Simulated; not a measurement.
# Sn started on an Al site and Sn started on an Al site in spinel ZnAl2O4, 56 atoms, charge 0, part 2 of 2

unnamed code, PAW.

### Step 3. HSE06 single point

in.yaml

```yaml
crystal:
  lattice:
    - [8.090807, 0.000000, 0.000000]
    - [0.000000, 8.090807, 0.000000]
    - [0.000000, 0.000000, 8.090807]
  atoms:
    - { symbol: Zn, position: [0.880115, 0.378215, 0.378813] }
    - { symbol: Zn, position: [0.370243, 0.870823, 0.377988] }
    - { symbol: Zn, position: [0.370148, 0.377334, 0.871366] }
    - { symbol: Zn, position: [0.116540, 0.122563, 0.123273] }
    - { symbol: Zn, position: [0.883128, 0.877059, 0.877709] }
    - { symbol: Zn, position: [0.629683, 0.622250, 0.129451] }
    - { symbol: Zn, position: [0.629746, 0.128976, 0.622895] }
    - { symbol: Zn, position: [0.120239, 0.621703, 0.622326] }
    - { symbol: Sn, position: [0.499875, 0.000104, 0.000565] }
    - { symbol: Sn, position: [0.498691, 0.500015, 0.501580] }
    - { symbol: O, position: [0.519319, 0.012392, 0.247097] }
    - { symbol: O, position: [0.735668, 0.239648, 0.240321] }
    - { symbol: O, position: [0.519323, 0.246685, 0.013141] }
    - { symbol: O, position: [0.752698, 0.020089, 0.020650] }
    - { symbol: O, position: [0.008492, 0.514628, 0.230130] }
    - { symbol: O, position: [0.235830, 0.733681, 0.233983] }
    - { symbol: O, position: [0.012864, 0.736109, 0.015236] }
    - { symbol: O, position: [0.228670, 0.511576, 0.008585] }
    - { symbol: O, position: [0.012802, 0.014603, 0.736731] }
    - { symbol: O, position: [0.235838, 0.233305, 0.734225] }
    - { symbol: O, position: [0.008409, 0.229445, 0.515231] }
    - { symbol: O, position: [0.228468, 0.007810, 0.512147] }
    - { symbol: O, position: [0.260072, 0.254899, 0.255406] }
    - { symbol: O, position: [0.471250, 0.475933, 0.225486] }
    - { symbol: O, position: [0.471004, 0.223943, 0.476297] }
    - { symbol: O, position: [0.220552, 0.469869, 0.470496] }
    - { symbol: O, position: [0.529087, 0.524229, 0.777240] }
    - { symbol: O, position: [0.739951, 0.744679, 0.745236] }
    - { symbol: O, position: [0.528835, 0.775684, 0.524630] }
    - { symbol: O, position: [0.776521, 0.529004, 0.529676] }
    - { symbol: O, position: [0.763879, 0.766323, 0.266509] }
    - { symbol: O, position: [0.986988, 0.984848, 0.264230] }
    - { symbol: O, position: [0.990923, 0.769583, 0.485686] }
    - { symbol: O, position: [0.771157, 0.991556, 0.488753] }
    - { symbol: O, position: [0.763912, 0.265923, 0.767022] }
    - { symbol: O, position: [0.991007, 0.485069, 0.770276] }
    - { symbol: O, position: [0.987101, 0.263598, 0.985479] }
    - { symbol: O, position: [0.771364, 0.488119, 0.992356] }
    - { symbol: O, position: [0.264326, 0.760096, 0.760748] }
    - { symbol: O, position: [0.480593, 0.987387, 0.753883] }
    - { symbol: O, position: [0.480569, 0.753459, 0.988134] }
    - { symbol: O, position: [0.247117, 0.979740, 0.980273] }
    - { symbol: Al, position: [0.756727, 0.257803, 0.004497] }
    - { symbol: Al, position: [0.756598, 0.003770, 0.258413] }
    - { symbol: Al, position: [0.999948, 0.499885, 0.000285] }
    - { symbol: Al, position: [0.243244, 0.742000, 0.996619] }
    - { symbol: Al, position: [0.999761, 0.999562, 0.500553] }
    - { symbol: Al, position: [0.240845, 0.241101, 0.493040] }
    - { symbol: Al, position: [0.240977, 0.492583, 0.241887] }
    - { symbol: Al, position: [0.497163, 0.249695, 0.250321] }
    - { symbol: Al, position: [0.758540, 0.758189, 0.507544] }
    - { symbol: Al, position: [0.243198, 0.995926, 0.742541] }
    - { symbol: Al, position: [0.758653, 0.507010, 0.759006] }
    - { symbol: Al, position: [0.999832, 0.749098, 0.251062] }
    - { symbol: Al, position: [0.999854, 0.250425, 0.749731] }
    - { symbol: Al, position: [0.503021, 0.750267, 0.750942] }
  symmetry: { detect: false }
kpoints:
  mp_grid: { grid: [1, 1, 1], shift: [0.25, 0.25, 0.25] }
hamiltonian:
  xc: hse06
scf:
  occupations: { method: fermi_dirac, width: 0.01 }
output:
  forces: true
  eigenvalues: true
  populations: true
  eigenstates: { kpoints: [[0.25, 0.25, 0.25]], e_range: [-6.0, 6.0], localisation: true }
```

Launch:

```bash
dft run in.yaml --threads 8 --pin off --max-ram 13300MiB --runs-dir r --events-out ev --progress --plain
```

Output:

```text
Pseudopotentials: kind: paw
Functional definition: HSE06
  parameter a = 0.25
  parameter omega = 0.11/bohr
  exchange = pbe_x - a*pbe_x_sr(omega) + a*exact_x_sr(omega)
  correlation = pbe_c
Crystal: 56 atoms, lattice volume = 529.634 Å³
Basis set: ecut = 420 eV, 10395 PW (Γ), exchange–correlation on 120×120×120 points (8 copies of the dense FFT grid, shifted against one another)
Bands: 235, of which v1, the nominal top of the filled ones, is band 179 counted from 1 (178 counted from 0)
Symmetry: 1 space group operations
k-points: 1
Non-local potential: Zn, projectors of the file, l = 0: 2, l = 1: 2, l = 2: 3, l = 3: 1
Non-local potential: Sn, projectors of the file, l = 0: 2, l = 1: 2, l = 2: 2, l = 3: 2
Non-local potential: O, projectors of the file, l = 0: 2, l = 1: 2, l = 2: 1
Non-local potential: Al, projectors of the file, l = 0: 2, l = 1: 2, l = 2: 1
PAW form: soft (Blöchl's): semilocal exchange-correlation on the pseudo side does not see the compensation charge
PAW frozen core: Zn, regenerated for the run's functional, and the local potential with it (the file was generated under x = pbe(κ = 0.804, μ = 0.2195149727645171), c = pbe(β = 0.06672455060314922))
PAW frozen core: Sn, regenerated for the run's functional, and the local potential with it (the file was generated under x = pbe(κ = 0.804, μ = 0.2195149727645171), c = pbe(β = 0.06672455060314922))
PAW frozen core: O, regenerated for the run's functional, and the local potential with it (the file was generated under x = pbe(κ = 0.804, μ = 0.2195149727645171), c = pbe(β = 0.06672455060314922))
PAW frozen core: Al, regenerated for the run's functional, and the local potential with it (the file was generated under x = pbe(κ = 0.804, μ = 0.2195149727645171), c = pbe(β = 0.06672455060314922))
PAW one-centre angular grid: Zn, 590 points (default); XC on 64 Gauss nodes
PAW one-centre angular grid: Sn, 590 points (default); XC on 64 Gauss nodes
PAW one-centre angular grid: O, 110 points (default); XC on 96 Gauss nodes
PAW one-centre angular grid: Al, 110 points (default); XC on 64 Gauss nodes
Initial density: superposition of atomic densities (neutral atoms: chi_scale 0, normalization atom), corrected by the library's trained network
Initial wavefunctions: pseudopotential atomic-orbital guess
Functional: x = pbe(κ = 0.804, μ = 0.2195149727645171), c = pbe(β = 0.06672455060314922), warm-up for x = pbe(κ = 0.804, μ = 0.2195149727645171) + 0.25 (exact − pbe) at short range (hse, ω = 0.20786987370883472 Å⁻¹), c = pbe(β = 0.06672455060314922); HSE06 as pw.x's `hse` composes it (authors' and Libxc's form: `xc: wpbeh`)
SCF iter   1: F=—  HF=-64335.815330 eV  |F-HF|=—  |Δ(HF+E_count)|=         —  Δρ=8.09e-3  dr2=4.63e-1  ethr=1.77e-3  ⟨swp⟩=13.0  Hψ=1304  notcnv=0
preconditioner: auto → none  [insulator: Δε(μ)=2.013 eV  Ē_g=16.459 eV  σ=0.010 eV  W_gap=1.00  n_scr=146 (ndim 8)  ℏωp=30.5 eV  f_vac=0.000  D(μ)=0.00/eV (n_scr^D=0)]
SCF iter   2: F=—  HF=-64335.709184 eV  |F-HF|=—  |Δ(HF+E_count)|=   1.06e-1  Δρ=3.76e-3  dr2=8.55e-2  ethr=1.29e-4  ⟨swp⟩=8.0  Hψ=593  notcnv=0
iter 3 solved again at ethr=7.47e-7 eV; its pass at ethr=2.39e-5 eV (dr2=2.67e-3 eV) is discarded
SCF iter   3: F=—  HF=-64335.691029 eV  |F-HF|=—  |Δ(HF+E_count)|=   1.82e-2  Δρ=8.83e-4  dr2=2.75e-3  ethr=7.47e-7  ⟨swp⟩=5.0  Hψ=1185  notcnv=0  defer=1
SCF iter   4: F=—  HF=-64335.689823 eV  |F-HF|=—  |Δ(HF+E_count)|=   1.21e-3  Δρ=4.45e-4  dr2=5.72e-4  ethr=7.47e-7  ⟨swp⟩=6.0  Hψ=720  notcnv=0
SCF iter   5: F=-64335.689622 eV  HF=-64335.689650 eV  |F-HF|=2.80e-5  |Δ(HF+E_count)|=   1.73e-4  Δρ=9.46e-5  dr2=4.08e-5  ethr=1.60e-7  ⟨swp⟩=4.0  Hψ=566  notcnv=0
SCF 1 stopped early in 5 iterations: F = -64335.689622 eV  dr2 = 4.08e-5
Initial density: handed on by an earlier stage of this run
Initial wavefunctions: those handed on with the density
Functional: x = pbe(κ = 0.804, μ = 0.2195149727645171) + 0.25 (exact − pbe) at short range (hse, ω = 0.20786987370883472 Å⁻¹), c = pbe(β = 0.06672455060314922); HSE06 as pw.x's `hse` composes it (authors' and Libxc's form: `xc: wpbeh`)
Exchange kernel: α = 0.2500, screened, ω = 0.2079 Å⁻¹, Wigner–Seitz truncation, v(0) = 785.7326 eV·Å³, q-mesh 1×1×1, nearest image of the exchange supercell L = 8.09 Å, pair-density grid 40×40×40, without the augmentation charges, whose exchange is taken in its separable form (sized by the pseudopotential files, 54×54×54 at the most)
Frozen-core exchange: fock
SCF iter   1: F=—  HF=-64348.079631 eV  |F-HF|=—  |Δ(HF+E_count)|=         —  Δρ=1.70e-2  dr2=8.30e-1  ethr=1.14e-7  ⟨swp⟩=14.0  Hψ=1539  notcnv=0
preconditioner: auto → none  [insulator: Δε(μ)=2.536 eV  Ē_g=19.214 eV  σ=0.010 eV  W_gap=1.00  n_scr=146 (ndim 8)  ℏωp=30.5 eV  f_vac=0.000  D(μ)=0.00/eV (n_scr^D=0)]
SCF iter   2: F=—  HF=-64347.822234 eV  |F-HF|=—  |Δ(HF+E_count)|=   2.57e-1  Δρ=4.31e-3  dr2=6.81e-2  ethr=1.14e-7  ⟨swp⟩=5.0  Hψ=1087  notcnv=0
SCF iter   3: F=—  HF=-64347.941842 eV  |F-HF|=—  |Δ(HF+E_count)|=   1.20e-1  Δρ=4.29e-3  dr2=4.55e-2  ethr=1.14e-7  ⟨swp⟩=5.0  Hψ=1081  notcnv=0
SCF iter   4: F=—  HF=-64347.931909 eV  |F-HF|=—  |Δ(HF+E_count)|=   9.93e-3  Δρ=1.58e-3  dr2=7.96e-3  ethr=1.14e-7  ⟨swp⟩=4.0  Hψ=796  notcnv=0
SCF iter   5: F=—  HF=-64347.930900 eV  |F-HF|=—  |Δ(HF+E_count)|=   1.01e-3  Δρ=2.23e-4  dr2=8.10e-4  ethr=1.14e-7  ⟨swp⟩=4.0  Hψ=763  notcnv=0
SCF iter   6: F=—  HF=-64347.937528 eV  |F-HF|=—  |Δ(HF+E_count)|=   6.63e-3  Δρ=5.69e-4  dr2=9.34e-4  ethr=6.18e-8  ⟨swp⟩=5.0  Hψ=845  notcnv=0
SCF iter   7: F=-64347.937020 eV  HF=-64347.937036 eV  |F-HF|=1.64e-5  |Δ(HF+E_count)|=   4.92e-4  Δρ=6.09e-5  dr2=2.00e-5  ethr=6.18e-8  ⟨swp⟩=4.0  Hψ=689  notcnv=0
SCF 2 stopped early in 7 iterations: F = -64347.937020 eV  dr2 = 2.00e-5
  Residual-converged pass: ⟨swp⟩=4.0  Hψ=594  notcnv=0  max |occ|·‖R‖ = 6.0e-6 eV (tolerance 6.7e-6 eV)  dr2=2.00e-5  dr2_onsite=2.25e-6  max |Δocc| = 0.0e0
[... from here the SCF cycle lines were not kept, up to the last twenty ...]
hybrid outer 1: dexx = +1.688e-1 eV, tail = 4.36e-4 eV
SCF iter   1: F=—  HF=-64347.931495 eV  |F-HF|=—  |Δ(HF+E_count)|=         —  Δρ=5.79e-5  dr2=2.04e-5  ethr=6.09e-7  ⟨swp⟩=8.0  Hψ=586  notcnv=0
preconditioner: auto → none  [insulator: Δε(μ)=2.531 eV  Ē_g=19.106 eV  σ=0.010 eV  W_gap=1.00  n_scr=146 (ndim 8)  ℏωp=30.5 eV  f_vac=0.001  D(μ)=0.00/eV (n_scr^D=0)]
SCF iter   2: F=—  HF=-64347.931500 eV  |F-HF|=—  |Δ(HF+E_count)|=   4.68e-6  Δρ=2.28e-5  dr2=2.48e-6  ethr=4.74e-9  ⟨swp⟩=4.0  Hψ=669  notcnv=0
SCF iter   3: F=—  HF=-64347.931506 eV  |F-HF|=—  |Δ(HF+E_count)|=   6.17e-6  Δρ=1.48e-5  dr2=6.63e-7  ethr=4.92e-10  ⟨swp⟩=6.0  Hψ=685  notcnv=0
SCF iter   4: F=—  HF=-64347.931506 eV  |F-HF|=—  |Δ(HF+E_count)|=   6.26e-8  Δρ=5.32e-6  dr2=8.58e-8  ethr=1.73e-10  ⟨swp⟩=3.0  Hψ=431  notcnv=0
SCF iter   5: F=—  HF=-64347.931506 eV  |F-HF|=—  |Δ(HF+E_count)|=   2.23e-7  Δρ=4.57e-6  dr2=1.15e-7  ethr=1.37e-11  ⟨swp⟩=8.0  Hψ=751  notcnv=0
SCF iter   6: F=-64347.931506 eV  HF=-64347.931506 eV  |F-HF|=1.26e-8  |Δ(HF+E_count)|=   2.32e-8  Δρ=1.43e-6  dr2=1.32e-8  ethr=1.37e-11  ⟨swp⟩=4.0  Hψ=536  notcnv=0
SCF 3 converged in 6 iterations: F = -64347.931506 eV  dr2 = 1.32e-8
  Residual-converged pass: ⟨swp⟩=3.0  Hψ=417  notcnv=0  max |occ|·‖R‖ = 2.2e-6 eV (tolerance 2.4e-6 eV)  dr2=1.34e-8  dr2_onsite=1.44e-9  max |Δocc| = 0.0e0
hybrid outer 2: dexx = +6.591e-6 eV, tail = 9.39e-8 eV, Δε = 5.80e-3 eV (about 1.14e-4 eV left of the loop's levels), ΔF = 8.73e-3 eV/Å (tail 1.18e-3)
SCF iter   1: F=—  HF=-64347.931505 eV  |F-HF|=—  |Δ(HF+E_count)|=         —  Δρ=1.92e-6  dr2=1.79e-8  ethr=1.31e-10  ⟨swp⟩=12.0  Hψ=671  notcnv=0
preconditioner: auto → none  [insulator: Δε(μ)=2.530 eV  Ē_g=19.106 eV  σ=0.010 eV  W_gap=1.00  n_scr=146 (ndim 8)  ℏωp=30.5 eV  f_vac=0.001  D(μ)=0.00/eV (n_scr^D=0)]
SCF iter   2: F=-64347.931505 eV  HF=-64347.931505 eV  |F-HF|=3.78e-9  |Δ(HF+E_count)|=   3.84e-9  Δρ=9.44e-7  dr2=5.08e-9  ethr=4.78e-12  ⟨swp⟩=4.0  Hψ=566  notcnv=0
SCF 4 converged in 2 iterations: F = -64347.931505 eV  dr2 = 5.08e-9
  Residual-converged pass: ⟨swp⟩=2.0  Hψ=414  notcnv=0  max |occ|·‖R‖ = 1.9e-6 eV (tolerance 2.1e-6 eV)  dr2=5.17e-9  dr2_onsite=2.49e-10  max |Δocc| = 0.0e0
hybrid outer 3: dexx = +3.058e-9 eV, tail = 1.07e-8 eV, Δε = 6.06e-5 eV (about 2.67e-5 eV left of the loop's levels), ΔF = 2.26e-4 eV/Å (tail 4.29e-4)
NSCF: frozen V_eff on 1 k-points
hybrid SCF converged: 3 outer / 15 inner (+5 warm-up), last move |dexx| = 3.06e-9 eV, tail = 1.07e-8 eV
Stability not checked: this state was not tested for a lower state beside it, because the functional holds exact exchange (a hybrid, or Hartree-Fock), whose exchange loop this test does not read (fock_operator; see scf.lower_state_search)
Free energy (F): -64347.931505 eV
Harris-Foulkes:  -64347.931505 eV  (|F-HF|=3.78e-9)
Internal energy: -64347.931505 eV  (E = F + TS)
E sigma→0 (E₀):  -64347.931505 eV
Fermi energy:    12.499808 eV
--- Per-component energies (eV) ---
  E_band       = -78.208938
  E_kinetic    = 7573.125284
  E_local      = -25857.807688  (includes V_loc(G=0)·N_el)
  E_nonlocal   = 6557.405847
  E_hartree    = 10862.045381
  E_xc         = -3857.193974
  E_vxc        = -3267.881462  (∫ρ·V_xc dr)
  E_exx        = -1104.332597  (= α·E_x^exact, valence–valence)
  E_paw        = -34469.568339  (= ΣΔE_a)
  E_vpaw       = -4598.553617  (= ΣTr[D̂ρ^β])
  E_aug_tail   = 0.076594  (compensation charges beyond the density's cutoff)
  E_ewald      = -24055.844108
  E_core_change = 4.162091  (= ΣΔE_core)
  E_smearing   = -0.000000  (= −TS)
  E_closure    = 0.000005  (closes the sum)
  Σ components = -64347.931505   (vs F -64347.931505, Δ=0.00e0)
--- Forces (eV/Å), atoms counted from 1 ---
  atom   1  Zn     0.04407703     0.02212237     0.02206866
  atom   2  Zn     0.02301448     0.04096801     0.05882242
  atom   3  Zn     0.02544881     0.06078420     0.03859136
  atom   4  Zn    -0.01809380     0.01417099     0.01080474
  atom   5  Zn     0.01764323    -0.01299517    -0.01281486
  atom   6  Zn    -0.03132098    -0.06374331    -0.05299121
  atom   7  Zn    -0.03087166    -0.05409457    -0.06455561
  atom   8  Zn    -0.04193263    -0.03170648    -0.03327284
  atom   9  Sn    -0.00663829    -0.01446214    -0.01593874
  atom  10  Sn    -0.02128578    -0.01254494    -0.01483172
  atom  11  O      0.09383613     0.09836259    -0.43768720
  atom  12  O     -0.10626496    -0.12664948    -0.12622407
  atom  13  O      0.09279617    -0.44113859     0.09861024
  atom  14  O     -0.33687765     0.08712242     0.08695656
  atom  15  O      0.12771137     0.11686788    -0.16589893
  atom  16  O     -0.11975380    -0.09007003    -0.13307009
  atom  17  O      0.15127006    -0.10624413     0.10352676
  atom  18  O     -0.18189113     0.14779603     0.12273696
  atom  19  O      0.15142905     0.10357755    -0.10625946
  atom  20  O     -0.12117988    -0.13395015    -0.09012702
  atom  21  O      0.12761923    -0.16520355     0.11684252
  atom  22  O     -0.18209251     0.12054741     0.14888690
  atom  23  O      0.09171773     0.05757860     0.05696305
  atom  24  O     -0.15557845    -0.19236291     0.05496228
  atom  25  O     -0.15759927     0.04925189    -0.19766256
  atom  26  O     -0.00812838    -0.17781443    -0.18074163
  atom  27  O      0.17672210     0.18815528    -0.02057101
  atom  28  O     -0.08140488    -0.06027028    -0.06197988
  atom  29  O      0.17567313    -0.02755692     0.18447928
  atom  30  O     -0.00973435     0.16682533     0.16346060
  atom  31  O      0.12152266     0.13470847     0.09621184
  atom  32  O     -0.15082901    -0.10527674     0.10896228
  atom  33  O     -0.13138614     0.16162663    -0.11232380
  atom  34  O      0.18452000    -0.11607461    -0.15054158
  atom  35  O      0.12151661     0.09605795     0.13494734
  atom  36  O     -0.13110184    -0.11275850     0.16158286
  atom  37  O     -0.14980225     0.10690905    -0.10321214
  atom  38  O      0.18669693    -0.15105446    -0.11508512
  atom  39  O      0.10926402     0.12973110     0.13016439
  atom  40  O     -0.09199403    -0.09343134     0.44994400
  atom  41  O     -0.09326602     0.44947207    -0.09304349
  atom  42  O      0.33709517    -0.08497710    -0.08488541
  atom  43  Al     0.04615175     0.08623374    -0.02217848
  atom  44  Al     0.04956283    -0.02066095     0.08402162
  atom  45  Al    -0.00232600    -0.00151361     0.00405014
  atom  46  Al    -0.04213076    -0.08088029     0.01591348
  atom  47  Al     0.00011544     0.00351357    -0.00365081
  atom  48  Al     0.01617943     0.01475471    -0.02991579
  atom  49  Al     0.01272179    -0.03263823     0.01404977
  atom  50  Al    -0.07711998     0.06546560     0.06956038
  atom  51  Al    -0.01254492     0.00400009     0.03051018
  atom  52  Al    -0.04409618     0.01665549    -0.08091461
  atom  53  Al    -0.01387925     0.03041320     0.00333132
  atom  54  Al     0.00079255    -0.01299135     0.01024590
  atom  55  Al     0.00074837     0.00958269    -0.01276107
  atom  56  Al     0.06522929    -0.06009076    -0.05808016
  max |Σ_I F_I| component: 9.99e-5 eV/Å
--- Band table (eV) ---
  k-point 0: bands = ["-15.3940", "-15.2578", "-14.5536", "-14.3128", "-14.2959", "-13.6439", "-13.4035", "-13.2151", "-13.0520", "-12.9696", "-12.8893", "-12.8038", "-12.6001", "-12.5379", "-12.3713", "-12.3591", "-12.3542", "-12.2501", "-12.1545", "-11.9736", "-11.8404", "-11.7179", "-11.6012", "-11.5545", "-11.5333", "-11.4714", "-11.4497", "-11.4278", "-11.3952", "-11.3336", "-11.2994", "-11.2300", "-11.2075", "-11.1783", "-11.0931", "-11.0068", "-10.9364", "-10.8624", "-10.8389", "-10.7250", "-10.5334", "-10.4900", "-0.5179", "0.1064", "0.2628", "0.3255", "0.3657", "0.4303", "0.4365", "0.4565", "0.4624", "0.5387", "0.5570", "0.7005", "0.7256", "0.7587", "0.7660", "0.8122", "0.8648", "0.8887", "0.9127", "1.1086", "1.1269", "1.1523", "1.1975", "1.3048", "1.3137", "1.3557", "1.3801", "1.3906", "1.4070", "1.4411", "1.4445", "1.4965", "1.5497", "1.5751", "1.5945", "1.6086", "1.6091", "1.6351", "1.6789", "1.7367", "1.7746", "1.7987", "1.8285", "1.8604", "1.9276", "1.9423", "1.9487", "2.0322", "2.0451", "2.1139", "2.1580", "2.1755", "2.2077", "2.2843", "2.3356", "2.3724", "2.3918", "2.5027", "2.5620", "2.6475", "2.6601", "2.6637", "2.8240", "2.9255", "2.9408", "3.1298", "3.1491", "3.2375", "3.2448", "3.2910", "3.3848", "3.4218", "3.5607", "3.5632", "3.6519", "3.6573", "3.6602", "3.9034", "3.9263", "4.0634", "4.0996", "4.1072", "4.2552", "4.3268", "4.4316", "4.4907", "4.5640", "4.6308", "4.6486", "4.7269", "4.7529", "4.8247", "4.8782", "4.9454", "4.9501", "5.0441", "5.0466", "5.1011", "5.1728", "5.2245", "5.2367", "5.3002", "5.3306", "5.4470", "5.4975", "5.5275", "5.5378", "5.5992", "5.6406", "5.6541", "5.6706", "5.7028", "5.7156", "5.7487", "5.8319", "5.8535", "5.8929", "5.8958", "5.9509", "5.9792", "6.1017", "6.1507", "6.2600", "6.2768", "6.2994", "6.3408", "6.3860", "6.4292", "6.4729", "6.4765", "6.5521", "6.6260", "6.7752", "6.8454", "6.9000", "6.9226", "11.2348", "13.7648", "14.4901", "14.6655", "15.0208", "15.3937", "15.8726", "15.9549", "16.3318", "16.3918", "16.4786", "16.6086", "17.0101", "17.0193", "17.0897", "17.3058", "17.5499", "17.6824", "17.9543", "18.0040", "18.1012", "18.2111", "18.6470", "18.7183", "18.8267", "18.9755", "18.9979", "19.2209", "19.4157", "19.4959", "19.5647", "19.6548", "19.7524", "19.8016", "19.8839", "19.9207", "20.1547", "20.1805", "20.3155", "20.3345", "20.4562", "20.4974", "20.5137", "20.6772", "20.7748", "20.8425", "20.9810", "21.0150", "21.1353", "21.1958", "21.1966", "21.3814", "21.4161", "21.6200", "21.6740", "21.7724", "21.8011"]
--- Löwdin populations: 56 sites ---
  site symbol       q [e]
     0     Zn     10.4515
     1     Zn     10.4523
     2     Zn     10.4526
     3     Zn     10.4413
     4     Zn     10.4412
     5     Zn     10.4520
     6     Zn     10.4523
     7     Zn     10.4522
     8     Sn     12.1822
     9     Sn     12.9137
    10      O      6.9105
    11      O      6.9318
    12      O      6.9104
    13      O      6.9250
    14      O      6.9373
    15      O      6.9365
    16      O      6.9425
    17      O      6.9393
    18      O      6.9426
    19      O      6.9364
    20      O      6.9373
    21      O      6.9393
    22      O      6.9478
    23      O      6.9539
    24      O      6.9544
    25      O      6.9561
    26      O      6.9550
    27      O      6.9477
    28      O      6.9545
    29      O      6.9541
    30      O      6.9367
    31      O      6.9424
    32      O      6.9373
    33      O      6.9393
    34      O      6.9366
    35      O      6.9373
    36      O      6.9424
    37      O      6.9393
    38      O      6.9316
    39      O      6.9104
    40      O      6.9105
    41      O      6.9250
    42     Al      1.7432
    43     Al      1.7432
    44     Al      1.7402
    45     Al      1.7432
    46     Al      1.7402
    47     Al      1.7579
    48     Al      1.7576
    49     Al      1.7754
    50     Al      1.7572
    51     Al      1.7433
    52     Al      1.7575
    53     Al      1.7345
    54     Al      1.7345
    55     Al      1.7763
  spilling = 0.007829 (of n_electrons = 358.000000)
```

Wall time 1.9 min (8 threads of AMD EPYC 7R13, shared host); peak memory 2.7 GiB.

At the single k point (¼, ¼, ¼) the filled levels end at 11.235 eV and the empty ones begin at 13.765 eV, a spacing of 2.53 eV.

Frontier states and how far they spread:

```csv
level (eV),spin,filling,atoms sharing it,main element,its share,largest atom
0.00,both,2.00,6.6,O,0.63,Sn10 (0.32)
2.53,both,0.00,22.8,O,0.61,Sn9 (0.13)
```

On these atoms HSE06 leaves forces up to 0.47 eV/Å (on O40), as they were relaxed at another level of theory (and may have been on other k points).

### Step 4. Outcome

What follows sums up all 2 parts.

```
             level                     time  top filled to lowest empty (eV)
PBEsol, relaxation     52 s (8 CPU threads)                             1.52
             HSE06  1.9 min (8 CPU threads)                             2.53
```

| quantity | value |
| --- | --- |
| relaxation | 10 recorded steps, 4.43 eV gained |
| largest shift | 0.41 Å (O26) |

**In words.** The relaxation lowers the energy by 4.43 eV; the largest shift is 0.41 Å (O26). At the same k points, PBEsol gives a spacing 1.01 eV smaller than the 2.53 eV of HSE06. In a defect cell this spacing can involve defect levels, so it need not be the gap.
